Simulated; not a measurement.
All numbers below come from an electronic-structure code, DFT PBE, scalar-relativistic, plane waves, PAW. All cells share a 420 eV cutoff and Γ-centred k meshes spaced at most about 0.3 Å⁻¹ (about 0.25 or finer for metals, 2π included). No spin polarisation.

Temperature and zero-point effects are left out.

Problem. Order these relaxed structures of Sc₂InSb₃ by energy, lowest first, with the energy over the lowest of them.
A.

```cif
data_structure
_symmetry_space_group_name_H-M 'Immm'
_symmetry_Int_Tables_number 71
_cell_length_a 4.1884
_cell_length_b 5.9468
_cell_length_c 13.1305
_cell_angle_alpha 90.000
_cell_angle_beta 90.000
_cell_angle_gamma 90.000
_cell_volume 327.05
loop_
_atom_site_label
_atom_site_type_symbol
_atom_site_symmetry_multiplicity
_atom_site_Wyckoff_symbol
_atom_site_fract_x
_atom_site_fract_y
_atom_site_fract_z
_atom_site_occupancy
Sc1 Sc 4 i 0.00000 0.00000 0.66442 1
In1 In 2 a 0.00000 0.00000 0.00000 1
Sb1 Sb 2 d 0.00000 0.50000 0.00000 1
Sb2 Sb 4 j 0.50000 0.00000 0.82402 1
```

B.

```cif
data_structure
_symmetry_space_group_name_H-M 'I4/mmm'
_symmetry_Int_Tables_number 139
_cell_length_a 4.1832
_cell_length_b 4.1832
_cell_length_c 18.6266
_cell_angle_alpha 90.000
_cell_angle_beta 90.000
_cell_angle_gamma 90.000
_cell_volume 325.96
loop_
_atom_site_label
_atom_site_type_symbol
_atom_site_symmetry_multiplicity
_atom_site_Wyckoff_symbol
_atom_site_fract_x
_atom_site_fract_y
_atom_site_fract_z
_atom_site_occupancy
Sc1 Sc 4 e 0.50000 0.50000 0.16796 1
In1 In 2 a 0.00000 0.00000 0.00000 1
Sb1 Sb 4 e 0.50000 0.50000 0.32769 1
Sb2 Sb 2 b 0.50000 0.50000 0.00000 1
```

C.

```cif
data_structure
_symmetry_space_group_name_H-M 'P3m1'
_symmetry_Int_Tables_number 156
_cell_length_a 4.3154
_cell_length_b 4.3154
_cell_length_c 10.7987
_cell_angle_alpha 90.000
_cell_angle_beta 90.000
_cell_angle_gamma 120.000
_cell_volume 174.16
loop_
_atom_site_label
_atom_site_type_symbol
_atom_site_symmetry_multiplicity
_atom_site_Wyckoff_symbol
_atom_site_fract_x
_atom_site_fract_y
_atom_site_fract_z
_atom_site_occupancy
Sc1 Sc 1 a 0.00000 0.00000 0.45676 1
Sc2 Sc 1 c 0.66667 0.33333 0.15681 1
In1 In 1 a 0.00000 0.00000 0.76369 1
Sb1 Sb 1 c 0.66667 0.33333 0.62037 1
Sb2 Sb 1 a 0.00000 0.00000 0.01939 1
Sb3 Sb 1 b 0.33333 0.66667 0.31298 1
```

Solution. B (0 meV/atom), C (19 meV/atom), A (46 meV/atom). Forms: B I4/mmm; C P3m1; A Immm. Counting Sb atoms around In and Sc (those within 1.25 times the shortest such distance or 1.15 times the sum of covalent radii): B has Sc 6, In 6; C has Sc 6, In 4; A has Sc 6, In 6. All come from invented guesses.

The k mesh leaves some 4 meV/atom of noise in the energy of each metallic cell. Spin–orbit coupling, which can matter for Sb, is left out. Cells relaxed within their symmetry can be saddle points. Some structure types and database cells were kept out of the candidates from the start, so a known form may be missing.
